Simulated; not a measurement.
# Ta2C: from a guess to a relaxed structure, part 2 of 2

Aim: relax a trial structure of Ta2C and see where it ends.

DFT PBE, scalar-relativistic, plane waves, PAW. The steps go on from the part before.

### 4 Full relaxation

The end of the coarse run is made exact in the group found at a tolerance of 0.06 Å and reduced to its primitive cell.

The input, input.yaml:

```yaml
crystal:
  lattice:
    - [3.794472471, 0.0, 0.0]
    - [0.0, 3.794472471, 0.0]
    - [0.0, 0.0, 4.1333347168]
  atoms:
    - { symbol: Ta, position: [0.5, 0.5, 0.0] }
    - { symbol: Ta, position: [0.0, 0.0, 0.0] }
    - { symbol: C, position: [0.0, 0.0, 0.5] }
basis:
  ecutwfc: 420
kpoints:
  mp_grid: { grid: [12, 12, 12] }
hamiltonian:
  xc: pbe
scf:
  occupations: { method: gaussian, width: 0.1 }
output:
  forces: true
  stress: true
  eigenvalues: true
relax:
  adjacent_minimum: "off"
  f_tol: 0.01
  max_steps: 80
  cell: { stress_tol: 0.05 }
```

On the command line:

```
dft run input.yaml --threads 1 --pin off --max-ram 2560MiB --backend cpu --events-out ev --progress --plain --runs-dir out
```

Output:

```text
Warning: RAYON_NUM_THREADS=1 ignored (pool sized by the plan → 1); use --threads N
Engine: dft, x86_64-unknown-linux-gnu
Pseudopotentials: kind: paw
Pseudopotential: Ta, paw, valence charge 13, recommended cutoff 420 eV (normal), Ta.paw
Pseudopotential: C, paw, valence charge 4, recommended cutoff 420 eV (normal), C.paw
Functional definition: PBE
  parameter kappa = 0.804
  parameter beta = 0.06672455060314922
  exchange = pbe_x(kappa = kappa, mu = beta*pi^2/3)
  correlation = pbe_c(beta = beta)
Crystal: 3 atoms, lattice volume = 59.512 Å³
Basis set: ecut = 420 eV, 1157 PW (Γ), exchange–correlation on 54×54×60 points (8 copies of the dense FFT grid, shifted against one another)
Bands: 19, of which v1, the nominal top of the filled ones, is band 15 counted from 1 (14 counted from 0)
Symmetry: 16 space group operations
Space group: P4/mmm (ITA 123), of the structure as read, at distance tolerance 3.9e-5 Å
k-points: 196 of 1728
Non-local potential: Ta, projectors of the file, l = 0: 3, l = 1: 2, l = 2: 2, l = 3: 1
Non-local potential: C, projectors of the file, l = 0: 2, l = 1: 2, l = 2: 1
PAW form: soft (Blöchl's): semilocal exchange-correlation on the pseudo side does not see the compensation charge
PAW one-centre angular grid: Ta, 590 points (default); XC on 64 Gauss nodes
PAW one-centre angular grid: C, 110 points (default); XC on 64 Gauss nodes
Initial density: superposition of atomic densities (neutral atoms: chi_scale 0, normalization atom), corrected by the library's trained network
Initial wavefunctions: pseudopotential atomic-orbital guess
Functional: x = pbe(κ = 0.804, μ = 0.2195149727645171), c = pbe(β = 0.06672455060314922)
SCF iter   1: F=—  HF=-20109.540090 eV  |F-HF|=—  |Δ(HF+E_count)|=         —  Δρ=1.03e-2  dr2=6.99e-2  ethr=1.77e-3  ⟨swp⟩=4.7  Hψ=17395  notcnv=0
preconditioner: auto → Kerker (q_TF=auto, 2.434 Å⁻¹)  [metal: Δε(μ)=0.005 eV  Ē_g=4.609 eV  σ=0.100 eV  W_gap=0.03  n_scr=18 (ndim 8)  ℏωp=18.0 eV  f_vac=0.000  D(μ)=3.03/eV (n_scr^D=26)]
SCF iter   2: F=—  HF=-20109.528198 eV  |F-HF|=—  |Δ(HF+E_count)|=   1.19e-2  Δρ=5.54e-3  dr2=2.28e-2  ethr=2.33e-4  ⟨swp⟩=1.0  Hψ=5293  notcnv=0
SCF iter   3: F=—  HF=-20109.522614 eV  |F-HF|=—  |Δ(HF+E_count)|=   5.58e-3  Δρ=7.98e-4  dr2=6.33e-4  ethr=7.61e-5  ⟨swp⟩=2.1  Hψ=4720  notcnv=0
SCF iter   4: F=—  HF=-20109.522528 eV  |F-HF|=—  |Δ(HF+E_count)|=   8.59e-5  Δρ=2.44e-4  dr2=5.24e-5  ethr=2.11e-6  ⟨swp⟩=2.3  Hψ=5381  notcnv=0
SCF iter   5: F=—  HF=-20109.522581 eV  |F-HF|=—  |Δ(HF+E_count)|=   5.21e-5  Δρ=6.89e-5  dr2=3.73e-6  ethr=1.75e-7  ⟨swp⟩=2.0  Hψ=4916  notcnv=0
SCF iter   6: F=—  HF=-20109.522583 eV  |F-HF|=—  |Δ(HF+E_count)|=   2.36e-6  Δρ=1.65e-5  dr2=1.81e-7  ethr=1.24e-8  ⟨swp⟩=2.0  Hψ=4996  notcnv=0
SCF iter   7: F=-20109.522583 eV  HF=-20109.522583 eV  |F-HF|=5.63e-9  |Δ(HF+E_count)|=   2.00e-7  Δρ=3.80e-6  dr2=7.45e-9  ethr=3.33e-10  ⟨swp⟩=5.0  Hψ=13893  notcnv=0
SCF 1 converged in 7 iterations: F = -20109.522583 eV  dr2 = 7.45e-9
relax step   1: F+E_penalty+E_count = -20109.52258310 eV  Δ(F+E_penalty+E_count) = +0.000e0 eV  max|allowed force component| = 2.169e-30 eV/Å  Δτ_max = 0.0000 Å  P = +0.013 GPa  Ω = 59.512 Å³  (7 SCF iters, dr2 threshold 1.00e-7 eV, accepted)
Crystal: 3 atoms, lattice volume = 59.207 Å³
Basis set: ecut = 420 eV, 1149 PW (Γ), exchange–correlation on 54×54×60 points (8 copies of the dense FFT grid, shifted against one another)
Initial density: handed on by an earlier stage of this run
Initial wavefunctions: those handed on with the density
iter 1 solved again at ethr=1.81e-5 eV; its pass at ethr=3.10e-3 eV (dr2=5.43e-3 eV) is discarded
SCF iter   1: F=—  HF=-20109.524022 eV  |F-HF|=—  |Δ(HF+E_count)|=         —  Δρ=2.01e-3  dr2=5.55e-3  ethr=1.81e-5  ⟨swp⟩=1.3  Hψ=22667  notcnv=0
preconditioner: auto → Kerker (q_TF=auto, 2.436 Å⁻¹)  [metal: Δε(μ)=0.003 eV  Ē_g=4.623 eV  σ=0.100 eV  W_gap=0.02  n_scr=18 (ndim 8)  ℏωp=18.1 eV  f_vac=0.000  D(μ)=2.88/eV (n_scr^D=26)]
SCF iter   2: F=—  HF=-20109.523395 eV  |F-HF|=—  |Δ(HF+E_count)|=   6.27e-4  Δρ=8.88e-4  dr2=1.26e-3  ethr=1.81e-5  ⟨swp⟩=1.2  Hψ=3775  notcnv=0
SCF iter   3: F=—  HF=-20109.523179 eV  |F-HF|=—  |Δ(HF+E_count)|=   2.16e-4  Δρ=1.63e-4  dr2=4.91e-5  ethr=4.20e-6  ⟨swp⟩=1.5  Hψ=3911  notcnv=0
SCF iter   4: F=—  HF=-20109.523212 eV  |F-HF|=—  |Δ(HF+E_count)|=   3.31e-5  Δρ=6.54e-5  dr2=4.38e-6  ethr=1.64e-7  ⟨swp⟩=1.7  Hψ=4113  notcnv=0
iter 5 did not close the SCF: its close was put off for the readings that it lacked (scf_convergence_deferred on its scf_iter line)
SCF iter   5: F=-20109.523212 eV  HF=-20109.523211 eV  |F-HF|=7.82e-8  |Δ(HF+E_count)|=   2.35e-7  Δρ=1.68e-5  dr2=1.83e-7  ethr=1.46e-8  ⟨swp⟩=2.0  Hψ=4916  notcnv=0
SCF iter   6: F=-20109.523212 eV  HF=-20109.523212 eV  |F-HF|=1.10e-9  |Δ(HF+E_count)|=   1.10e-7  Δρ=3.53e-6  dr2=9.37e-9  ethr=6.11e-10  ⟨swp⟩=2.5  Hψ=12598  notcnv=0
the search or the solves at the SCF's close seem to have found levels that the self-consistency loop had missed (the run counts 1). By its estimate they hold under 1e-12 electrons; where the run keeps them, the occupations were computed again with them
SCF 2 converged in 6 iterations: F = -20109.523212 eV  dr2 = 9.37e-9
relax step   2: F+E_penalty+E_count = -20109.52321159 eV  Δ(F+E_penalty+E_count) = -6.285e-4 eV  max|allowed force component| = 1.685e-29 eV/Å  Δτ_max = 0.0000 Å  P = +0.458 GPa  Ω = 59.207 Å³  energy of the carried Pulay correction = +1.783e-4 eV  (6 SCF iters, dr2 threshold 3.00e-7 eV, accepted)
Crystal: 3 atoms, lattice volume = 59.471 Å³
Basis set: ecut = 420 eV, 1173 PW (Γ), exchange–correlation on 54×54×60 points (8 copies of the dense FFT grid, shifted against one another)
iter 1 solved again at ethr=2.20e-6 eV; its pass at ethr=3.10e-3 eV (dr2=6.59e-4 eV) is discarded
SCF iter   1: F=—  HF=-20109.523602 eV  |F-HF|=—  |Δ(HF+E_count)|=         —  Δρ=6.68e-4  dr2=7.11e-4  ethr=2.20e-6  ⟨swp⟩=2.0  Hψ=22537  notcnv=0
preconditioner: auto → Kerker (q_TF=auto, 2.434 Å⁻¹)  [metal: Δε(μ)=0.001 eV  Ē_g=4.603 eV  σ=0.100 eV  W_gap=0.01  n_scr=18 (ndim 8)  ℏωp=18.0 eV  f_vac=0.000  D(μ)=2.86/eV (n_scr^D=26)]
SCF iter   2: F=—  HF=-20109.523506 eV  |F-HF|=—  |Δ(HF+E_count)|=   9.60e-5  Δρ=3.02e-4  dr2=1.70e-4  ethr=2.20e-6  ⟨swp⟩=1.4  Hψ=3846  notcnv=0
SCF iter   3: F=—  HF=-20109.523511 eV  |F-HF|=—  |Δ(HF+E_count)|=   5.41e-6  Δρ=8.78e-5  dr2=1.45e-5  ethr=5.67e-7  ⟨swp⟩=1.5  Hψ=3911  notcnv=0
SCF iter   4: F=—  HF=-20109.523507 eV  |F-HF|=—  |Δ(HF+E_count)|=   3.53e-6  Δρ=3.64e-5  dr2=1.15e-6  ethr=4.84e-8  ⟨swp⟩=2.0  Hψ=4528  notcnv=0
iter 5 did not close the SCF: its close was put off for the readings that it lacked (scf_convergence_deferred on its scf_iter line)
SCF iter   5: F=-20109.523508 eV  HF=-20109.523508 eV  |F-HF|=1.59e-8  |Δ(HF+E_count)|=   7.52e-8  Δρ=7.61e-6  dr2=3.07e-8  ethr=3.84e-9  ⟨swp⟩=2.0  Hψ=5100  notcnv=0
SCF iter   6: F=-20109.523508 eV  HF=-20109.523508 eV  |F-HF|=2.91e-11  |Δ(HF+E_count)|=   2.14e-8  Δρ=1.88e-6  dr2=3.14e-9  ethr=1.02e-10  ⟨swp⟩=2.0  Hψ=12672  notcnv=0
SCF 3 converged in 6 iterations: F = -20109.523508 eV  dr2 = 3.14e-9
relax step   3: F+E_penalty+E_count = -20109.52350758 eV  Δ(F+E_penalty+E_count) = -2.960e-4 eV  max|allowed force component| = 1.545e-29 eV/Å  Δτ_max = 0.0000 Å  P = -0.046 GPa  Ω = 59.471 Å³  energy of the carried Pulay correction = -3.740e-6 eV  (6 SCF iters, dr2 threshold 3.00e-7 eV, accepted)
Crystal: 3 atoms, lattice volume = 59.450 Å³
iter 1 solved again at ethr=1.11e-8 eV; its pass at ethr=3.10e-3 eV (dr2=3.33e-6 eV) is discarded
SCF iter   1: F=—  HF=-20109.523482 eV  |F-HF|=—  |Δ(HF+E_count)|=         —  Δρ=5.05e-5  dr2=3.33e-6  ethr=1.11e-8  ⟨swp⟩=2.2  Hψ=22541  notcnv=0
preconditioner: auto → Kerker (q_TF=auto, 2.434 Å⁻¹)  [metal: Δε(μ)=0.003 eV  Ē_g=4.607 eV  σ=0.100 eV  W_gap=0.02  n_scr=18 (ndim 8)  ℏωp=18.0 eV  f_vac=0.000  D(μ)=2.88/eV (n_scr^D=26)]
SCF iter   2: F=—  HF=-20109.523528 eV  |F-HF|=—  |Δ(HF+E_count)|=   4.52e-5  Δρ=2.52e-5  dr2=8.08e-7  ethr=1.11e-8  ⟨swp⟩=1.0  Hψ=3725  notcnv=0
SCF iter   3: F=—  HF=-20109.523527 eV  |F-HF|=—  |Δ(HF+E_count)|=   1.42e-7  Δρ=4.61e-6  dr2=2.26e-8  ethr=2.69e-9  ⟨swp⟩=1.8  Hψ=4092  notcnv=0
iter 4 did not close the SCF: its close was put off for the readings that it lacked (scf_convergence_deferred on its scf_iter line)
SCF iter   4: F=-20109.523527 eV  HF=-20109.523527 eV  |F-HF|=9.75e-10  |Δ(HF+E_count)|=   4.52e-9  Δρ=1.91e-6  dr2=3.72e-9  ethr=7.54e-11  ⟨swp⟩=2.0  Hψ=4873  notcnv=0
iter 5 did not close the SCF: its close was put off for the readings that it lacked (scf_convergence_deferred on its scf_iter line)
SCF iter   5: F=-20109.523527 eV  HF=-20109.523527 eV  |F-HF|=1.46e-11  |Δ(HF+E_count)|=  1.64e-10  Δρ=7.60e-7  dr2=2.90e-10  ethr=1.24e-11  ⟨swp⟩=2.0  Hψ=5058  notcnv=0
SCF iter   6: F=-20109.523527 eV  HF=-20109.523527 eV  |F-HF|=3.64e-12  |Δ(HF+E_count)|=  1.06e-10  Δρ=1.59e-7  dr2=1.44e-11  ethr=1.00e-12  ⟨swp⟩=2.0  Hψ=10543  notcnv=0
SCF 4 converged in 6 iterations: F = -20109.523527 eV  dr2 = 1.44e-11
relax step   4: F+E_penalty+E_count = -20109.52352746 eV  Δ(F+E_penalty+E_count) = -1.988e-5 eV  max|allowed force component| = 5.068e-29 eV/Å  Δτ_max = 0.0000 Å  P = +0.001 GPa  Ω = 59.450 Å³  energy of the carried Pulay correction = +1.274e-5 eV  (6 SCF iters, dr2 threshold 1.37e-8 eV, accepted)
Initial wavefunctions: pseudopotential atomic-orbital guess (no wavefunctions were taken with the density)
iter 1 solved again at ethr=3.58e-8 eV; its pass at ethr=3.10e-3 eV (dr2=1.08e-5 eV) is discarded
SCF iter   1: F=—  HF=-20109.523463 eV  |F-HF|=—  |Δ(HF+E_count)|=         —  Δρ=9.50e-6  dr2=1.26e-8  ethr=3.58e-8  ⟨swp⟩=3.4  Hψ=27396  notcnv=0
preconditioner: auto → Kerker (q_TF=auto, 2.434 Å⁻¹)  [metal: Δε(μ)=0.003 eV  Ē_g=4.606 eV  σ=0.100 eV  W_gap=0.02  n_scr=18 (ndim 8)  ℏωp=18.0 eV  f_vac=0.000  D(μ)=2.88/eV (n_scr^D=26)]
SCF iter   2: F=—  HF=-20109.523508 eV  |F-HF|=—  |Δ(HF+E_count)|=   4.57e-5  Δρ=5.52e-6  dr2=1.98e-9  ethr=4.21e-11  ⟨swp⟩=2.8  Hψ=7053  notcnv=0
SCF iter   3: F=—  HF=-20109.523508 eV  |F-HF|=—  |Δ(HF+E_count)|=   8.44e-9  Δρ=2.19e-6  dr2=3.37e-10  ethr=6.61e-12  ⟨swp⟩=2.0  Hψ=4919  notcnv=0
iter 4 did not close the SCF: its close was put off for the readings that it lacked (scf_convergence_deferred on its scf_iter line)
SCF iter   4: F=-20109.523508 eV  HF=-20109.523508 eV  |F-HF|=3.64e-11  |Δ(HF+E_count)|=   1.55e-9  Δρ=4.04e-7  dr2=1.64e-11  ethr=1.12e-12  ⟨swp⟩=2.0  Hψ=4985  notcnv=0
iter 5 did not close the SCF: its close was put off for the readings that it lacked (scf_convergence_deferred on its scf_iter line)
SCF iter   5: F=-20109.523508 eV  HF=-20109.523508 eV  |F-HF|=0.00e0  |Δ(HF+E_count)|=  4.00e-11  Δρ=4.86e-8  dr2=6.39e-13  ethr=1.00e-12  ⟨swp⟩=1.0  Hψ=3724  notcnv=0
iter 6 did not close the SCF: its close was put off for the readings that it lacked (scf_convergence_deferred on its scf_iter line)
SCF iter   6: F=-20109.523508 eV  HF=-20109.523508 eV  |F-HF|=7.28e-12  |Δ(HF+E_count)|=  3.64e-12  Δρ=8.07e-9  dr2=5.70e-14  ethr=1.00e-12  ⟨swp⟩=1.0  Hψ=3724  notcnv=0
iter 7 did not close the SCF: its close was put off for the readings that it lacked (scf_convergence_deferred on its scf_iter line)
SCF iter   7: F=-20109.523508 eV  HF=-20109.523508 eV  |F-HF|=7.28e-12  |Δ(HF+E_count)|=  3.64e-12  Δρ=3.04e-9  dr2=5.91e-15  ethr=1.00e-12  ⟨swp⟩=1.0  Hψ=3724  notcnv=0
SCF iter   8: F=-20109.523508 eV  HF=-20109.523508 eV  |F-HF|=1.46e-11  |Δ(HF+E_count)|=  7.28e-12  Δρ=1.17e-9  dr2=4.47e-16  ethr=1.00e-12  ⟨swp⟩=2.2  Hψ=9765  notcnv=0
SCF 5 converged in 8 iterations: F = -20109.523508 eV  dr2 = 4.47e-16
relax step   5: F+E_penalty+E_count = -20109.52350829 eV  Δ(F+E_penalty+E_count) = +1.918e-5 eV  max|allowed force component| = 4.944e-29 eV/Å  Δτ_max = 0.0000 Å  P = +0.001 GPa  Ω = 59.450 Å³  stress off target by 9.87e-3 GPa  SCF on the basis re-selected at this cell (its energy is not comparable with the rows above)  (8 SCF iters)
basis re-selected at this cell: Δ(F+E_penalty+E_count) = +1.918e-5 eV, ΔP = -0.000 GPa vs the last step (what re-selecting the basis moved, of the pressure what is left beyond the Pulay correction that the steps carried, after the strain that the cell walked since its last selection, with what the two solves' SCF thresholds leave and, on support functions, any second-order correction that the steps lacked; it is no measure of the basis error at this ecutwfc). This SCF's stress stands 9.87e-3 GPa from its target on what of the cell is left free (relax.cell.stress_tol is 5.00e-2 GPa) and its largest allowed force component is 4.94e-29 eV/Å (relax.f_tol is 1.00e-2 eV/Å): within both
SCF converged after 8 iterations
Free energy (F): -20109.523508 eV
Harris-Foulkes:  -20109.523508 eV  (|F-HF|=1.46e-11)
Internal energy: -20109.509127 eV  (E = F + TS)
E sigma→0 (E₀):  -20109.516318 eV
Entropy (-TS):   -0.014381 eV (-4.794 meV/atom)
Fermi energy:    11.649614 eV
--- Per-component energies (eV) ---
  E_band       = -380.311758
  E_kinetic    = 809.412760
  E_local      = -1932.746941  (includes V_loc(G=0)·N_el)
  E_nonlocal   = 59.624293
  E_hartree    = 687.486870
  E_xc         = -479.574797
  E_vxc        = -460.379086  (∫ρ·V_xc dr)
  E_paw        = -16891.659857  (= ΣΔE_a)
  E_vpaw       = -231.196832  (= ΣTr[D̂ρ^β])
  E_aug_tail   = 0.000308  (compensation charges beyond the density's cutoff)
  E_ewald      = -2362.051764
  E_smearing   = -0.014381  (= −TS)
  E_closure    = -0.000000  (closes the sum)
  Σ components = -20109.523508   (vs F -20109.523508, Δ=0.00e0)
--- Forces (eV/Å), atoms counted from 1 ---
  atom   1  Ta    -0.00000000    -0.00000000     0.00000000
  atom   2  Ta    -0.00000000     0.00000000     0.00000000
  atom   3  C      0.00000000     0.00000000     0.00000000
  max |Σ_I F_I| component: 7.89e-29 eV/Å
--- Stress (GPa, compression-positive) ---
       -0.003389       0.000000       0.000000
        0.000000      -0.003389       0.000000
        0.000000       0.000000       0.009866
  P = ⅓ Tr σ = 0.0010 GPa (0.010 kbar)
--- Band table (eV; the first three rows and the last of 196) ---
  k-point 0: bands = ["-56.7902", "-55.3893", "-23.5541", "-23.4141", "-23.4141", "-21.9662", "-21.8056", "-21.8056", "1.0440", "6.4263", "7.6596", "8.8459", "11.1034", "11.3180", "11.3180", "11.3593", "11.6420", "11.6420", "15.6503"]
  k-point 1: bands = ["-56.7902", "-55.3893", "-23.5549", "-23.4140", "-23.4140", "-21.9674", "-21.8055", "-21.8055", "1.1281", "6.4257", "7.6682", "8.8486", "10.7877", "10.7877", "10.9880", "11.2282", "12.2107", "12.2107", "15.6857"]
  k-point 2: bands = ["-56.7902", "-55.3893", "-23.5572", "-23.4138", "-23.4138", "-21.9707", "-21.8052", "-21.8052", "1.3752", "6.4128", "7.6919", "8.8560", "10.2082", "10.2082", "10.2186", "11.4288", "12.8687", "12.8687", "15.8329"]
  k-point 195: bands = ["-56.7800", "-55.3967", "-23.5739", "-23.5739", "-23.5436", "-21.9938", "-21.7098", "-21.7098", "3.6451", "7.3652", "7.4901", "7.4901", "9.1091", "9.2020", "13.4526", "13.8400", "14.0109", "14.0109", "14.0144"]
--- Relaxed structure (4 steps of the walk, 4 accepted, 1 SCFs on fresh bases) ---
  F+E_penalty+E_count = -20109.52350829 eV   max|allowed force component| = 4.944e-29 eV/Å   (the final SCF, on the basis selected at the relaxed cell)
  cell:  # Å, volume = 59.4499 Å³
    - [3.7872835982296356, 9.358956603155989e-35, 0.0]
    - [9.358956603155989e-35, 3.7872835982296356, 0.0]
    - [0.0, 0.0, 4.1447221416662305]
  atoms:
    - { symbol: Ta, position: [0.5000000000000001, 0.5000000000000001, 0.0] }
    - { symbol: Ta, position: [-6.60887989284405e-38, -2.3131079624954137e-37, 0.0] }
    - { symbol: C, position: [-5.121881916954132e-37, -8.26109986605505e-38, 0.5000000000000001] }
```

Wall time 39 s (1 thread of Intel Xeon Platinum 8488C (Sapphire Rapids), shared host); peak memory 0.52 GiB.

The steps of the relaxation:

```csv
step,E - E(step 1) (eV/cell),largest force component (eV/Å),pressure (GPa),volume (Å³)
1,0.0000,0.0000,0.01,59.51
2,-0.0006,0.0000,0.46,59.21
3,-0.0009,0.0000,-0.05,59.47
4,-0.0009,0.0000,0.00,59.45
5,-0.0009,0.0000,0.00,59.45
```

Step 1 is the start. Step 5 repeats the geometry before it on a plane-wave basis chosen anew for that cell, so its energy need not be comparable with the rows above.

|  | before | after | change |
| --- | --- | --- | --- |
| a (Å) | 3.794 | 3.787 | -0.2 % |
| b (Å) | 3.794 | 3.787 | -0.2 % |
| c (Å) | 4.133 | 4.145 | +0.3 % |
| volume (Å³/atom) | 19.84 | 19.82 | -0.1 % |
| shortest distance (Å) | 2.067 | 2.072 | +0.3 % |
| space group (0.01 Å) | P4/mmm | P4/mmm | same |

The run keeps the 16 symmetry operations of the start, so it could not have lowered the symmetry.

### 5 Variant: occupations.method cold, occupations.width 0.01

The input, input.yaml:

```yaml
crystal:
  lattice:
    - [3.7872835982, 0.0, 0.0]
    - [0.0, 3.7872835982, 0.0]
    - [0.0, 0.0, 4.1447221417]
  atoms:
    - { symbol: Ta, position: [0.5, 0.5, 0.0] }
    - { symbol: Ta, position: [0.0, 0.0, 0.0] }
    - { symbol: C, position: [0.0, 0.0, 0.5] }
basis:
  ecutwfc: 420
kpoints:
  mp_grid: { grid: [12, 12, 12] }
hamiltonian:
  xc: pbe
scf:
  occupations: { method: cold, width: 0.01 }
output:
  forces: true
  eigenvalues: true
  stress: true
```

On the command line:

```
dft run input.yaml --threads 1 --pin off --max-ram 2560MiB --backend cpu --events-out ev --progress --plain --runs-dir out
```

Output (excerpt; [...] marks lines left out):

```text
Warning: RAYON_NUM_THREADS=1 ignored (pool sized by the plan → 1); use --threads N
[...]
[... 4 set-up lines as earlier in the session ...]
[...]
Crystal: 3 atoms, lattice volume = 59.450 Å³
Basis set: ecut = 420 eV, 1157 PW (Γ), exchange–correlation on 54×54×60 points (8 copies of the dense FFT grid, shifted against one another)
Bands: 19, of which v1, the nominal top of the filled ones, is band 15 counted from 1 (14 counted from 0)
[... 2 set-up lines as earlier in the session ...]
k-points: 196 of 1728
[...]
SCF iter   1: F=—  HF=-20109.533300 eV  |F-HF|=—  |Δ(HF+E_count)|=         —  Δρ=1.07e-2  dr2=8.27e-2  ethr=1.77e-3  ⟨swp⟩=5.6  Hψ=18089  notcnv=0
[...]
Free energy (F): -20109.516074 eV
[...]
E sigma→0 (E₀):  -20109.516056 eV
Entropy (-TS):   -0.000053 eV (-0.018 meV/atom)
Fermi energy:    11.650355 eV
[...]
--- Forces (eV/Å), atoms counted from 1 ---
  atom   1  Ta     0.00000000    -0.00000000    -0.00000000
  atom   2  Ta    -0.00000000     0.00000000     0.00000000
  atom   3  C      0.00000000     0.00000000     0.00000000
[...]
--- Stress (GPa, compression-positive) ---
       -0.042345      -0.000000      -0.000000
       -0.000000      -0.042345      -0.000000
       -0.000000      -0.000000      -0.097948
  P = ⅓ Tr σ = -0.0609 GPa (-0.609 kbar)
--- Band table (eV; the first three rows and the last of 196) ---
  k-point 0: bands = ["-56.7891", "-55.3949", "-23.5492", "-23.4159", "-23.4159", "-21.9705", "-21.8107", "-21.8107", "1.0416", "6.4229", "7.6559", "8.8420", "11.1072", "11.3174", "11.3174", "11.3565", "11.6400", "11.6400", "15.6490"]
[...]
```

Wall time 6.9 s (1 thread of Intel Xeon Platinum 8488C (Sapphire Rapids), shared host); peak memory 0.5 GiB.

```csv
run,ending,energy change,pressure (GPa),gap (eV),force (eV/Å),cycles,time
step 4,converged,0,0.0,0.00,0.00,-,39 s
variant,converged,+0.1 meV/atom (σ→0),-0.1,0.00,0.00,8,6.9 s
```

Changing the smearing hardly moves the energy: +0.1 meV/atom.

### 6 Results

This closing draws on all 2 parts. Changes of volume or cell count from the first structure of part 1.

```
                              quantity                                                                      value
symmetry at the end (tolerance 0.05 Å)                                               space group P4/mmm (No. 123)
                     conventional cell  a = 3.787 Å, b = 3.787 Å, c = 4.145 Å, α = 90.00°, β = 90.00°, γ = 90.00°
                                volume                                                              19.82 Å³/atom
              energy over the elements                                                              +1.98 eV/atom
                       gap on the mesh                                                               none (metal)
```

In words: The space group P4/mmm (No. 123) is kept, and the volume per atom grows by 32.7 % from the first guess. With a positive formation energy it can't be a ground state. No finished test with a distortion of lower symmetry is shown, so the end may be a saddle point. The runs treat Ta without spin-orbit coupling.
